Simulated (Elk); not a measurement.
# Structural energies of virtual metals along a row

Elk 11.2.3 (with local patches), all-electron APW+lo under PBE, scalar-relativistic bands without spin–orbit coupling, R·Kmax = 7.5, k spacing 0.17 Å⁻¹, smearing 0.05 to 0.08 eV. Each row is a metal of one kind of atom with the nuclear charge Z (fractional values are virtual atoms), in bcc, fcc and hcp (c/a = 1.62) at the volume given, which was set and not relaxed, so trends mix Z with V. N(EF) comes from the interpolated density of states. Spin is left out. Energies are extrapolated to zero smearing and carry up to 10 meV/atom of mesh noise.

| Z | V (Å³/atom) | fcc − bcc (meV/atom) | hcp − bcc (meV/atom) | N(EF) bcc (states/eV) | sphere radius (bohr) |
| --- | --- | --- | --- | --- | --- |
| 71.00 | 27.42 | ? | ? | 2.12 | 2.60 |
| 75.16 | 13.07 | -397 | -523 | 0.96 | 2.31 |
| 76.45 | 14.38 | -821 | ? | 1.80 | 2.38 |
| 80.26 | 30.05 | -10 | -1 | 0.35 | 2.60 |
| 83.00 | 33.60 | 61 | 22 | 0.73 | 2.60 |

(1) Give the missing entry: row "71.00", column "fcc − bcc (meV/atom)".

(2) What belongs in the row "71.00", column "hcp − bcc (meV/atom)"?

(3) Give the missing entry: row "76.45", column "hcp − bcc (meV/atom)".

Answers

(1) -112.

(2) -140.

(3) -845.

Cost: 15 timed runs behind this took 16 to 77 s of wall time each (median 32 s), on one thread of various Arm Neoverse processors. Launch command: `OMP_NUM_THREADS=1 elk`. The hosts were shared with other jobs, which can slow a run.
